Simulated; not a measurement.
Method: DFT PBE, scalar-relativistic, plane waves, PAW. Settings: cutoff 420 eV, Γ-centred meshes spaced at most about 0.3 Å⁻¹ (2π included), Gaussian smearing. No spin polarisation.

Temperature and zero-point effects are left out.

Two forms of Sn₂PbS₃ were relaxed alike.

A.

```
Sn Pb S
1.0
     7.40033    0.00000    0.00000
     0.00000    4.23529    0.00000
    -0.25983    0.00000   10.25434
Sn Pb S
4 2 6
Direct
  0.92802 0.52776 0.15689
  0.39872 0.03017 0.17295
  0.07198 0.02776 0.84311
  0.60128 0.53016 0.82705
  0.25883 0.51181 0.49965
  0.74117 0.01181 0.50035
  0.10292 0.97740 0.31983
  0.55843 0.47524 0.33698
  0.22297 0.47790 0.01142
  0.77703 0.97790 0.98858
  0.89708 0.47740 0.68017
  0.44157 0.97524 0.66302
```

B.

```
Sn Pb S
1.0
     4.17386    0.00000    0.00000
    -2.08693    3.61467    0.00000
     0.00000    0.00000   10.22872
Sn Pb S
2 1 3
Direct
  0.33333 0.66667 0.66360
  0.66667 0.33333 0.33640
  0.00000 0.00000 0.00000
  0.66667 0.33333 0.82608
  0.00000 0.00000 0.50000
  0.33333 0.66667 0.17392
```

**Question.** Which is lower in energy, and by how much?

**Answer.** A is lower, by 5 meV/atom. A has Sn and Pb ordered on rock salt sites, space group P2_1 (No. 4), 26.8 Å³/atom and a gap of 0.86 eV on its mesh; B has Sn and Pb ordered on rock salt sites, space group P-3m1 (No. 164), 25.7 Å³/atom and a gap of 0.16 eV. Counting S atoms around Pb and Sn (those within 1.25 times the shortest such distance or 1.15 times the sum of covalent radii, 1.27 where that leaves under three; a plus sign parts nearer from farther groups; the shortest distance is added where it exceeds 1.18 times the sum of covalent radii; a slash parts the counts of unlike sites), A has Sn 3+2/3+3, Pb 6 and B has Sn 6 from 2.9 Å, Pb 6 from 3.0 Å. The lower one is the more open, so pressure narrows the difference. Origin: A, invented, then shaken at random and relaxed again; B, invented. The lowest form computed isn't among them: it has space group Cmc2_1 (No. 36), 26.5 Å³/atom and lies 7 meV/atom below the best shown. Checks on A: phonons real on a 1×2×1 q mesh, imaginary between its points (to 38i cm⁻¹, which can come from the interpolation).

Spin–orbit coupling, which can matter for Pb, is left out. Kohn–Sham gaps at this level usually fall short of measured ones. The missing spin–orbit coupling can work the other way here. Cells relaxed within their symmetry can be saddle points. Some types were kept out of the candidates beforehand, so the set may lack a known form.
